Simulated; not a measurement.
**Piezoelectric tensor of Mo₂WS₆**

Method: DFT PBE, scalar-relativistic, plane waves, PAW. Cutoff 420 eV, 6×6×6 k-points (Γ-centred), fixed occupations. No spin polarisation.

Relaxed structure:
```yaml
crystal:
  lattice:
    - [2.76008, 1.59353, 7.77019]
    - [-2.76008, 1.59353, 7.77019]
    - [0.00000, -3.18706, 7.77019]
  atoms:
    - { symbol: Mo, position: [0.33333, 0.33333, 0.33333] }
    - { symbol: Mo, position: [0.66667, 0.66667, 0.66667] }
    - { symbol: W, position: [0.00000, 0.00000, 0.00000] }
    - { symbol: S, position: [0.73428, 0.39997, 0.06712] }
    - { symbol: S, position: [0.06712, 0.73428, 0.39997] }
    - { symbol: S, position: [0.39997, 0.06712, 0.73428] }
    - { symbol: S, position: [0.93288, 0.60003, 0.26572] }
    - { symbol: S, position: [0.26572, 0.93288, 0.60003] }
    - { symbol: S, position: [0.60003, 0.26572, 0.93288] }
```

The cell was found from a structure generator's guess, not taken from experiment. Spin–orbit coupling is left out, which matters for heavy elements. No dispersion correction is applied, so modes and constants that involve weak contacts between layers, chains or molecules come out too soft.

Q: Give the relaxed-ion proper piezoelectric stress tensor e_iJ (C/m², Voigt columns xx yy zz yz xz xy).

A:
```
x    0.416 -0.416  0.000  0.000  0.000  0.000
y    0.000  0.000  0.000  0.000  0.000 -0.416
z    0.000  0.000  0.000  0.000  0.000  0.000
```
Signs follow the orientation of the cell as given.

Run time: the PBE elastic-constant run behind this (9 atoms in its input) took 15 min of wall time on 4 threads of Intel Xeon at 2.7 GHz, with a peak memory of 1.3 GiB. Command: `dft run input.yaml --threads 4 --pin off --max-ram 8192MiB --backend cpu --events-out ev --progress --plain --runs-dir out`. The host was shared, and the program was a development build.
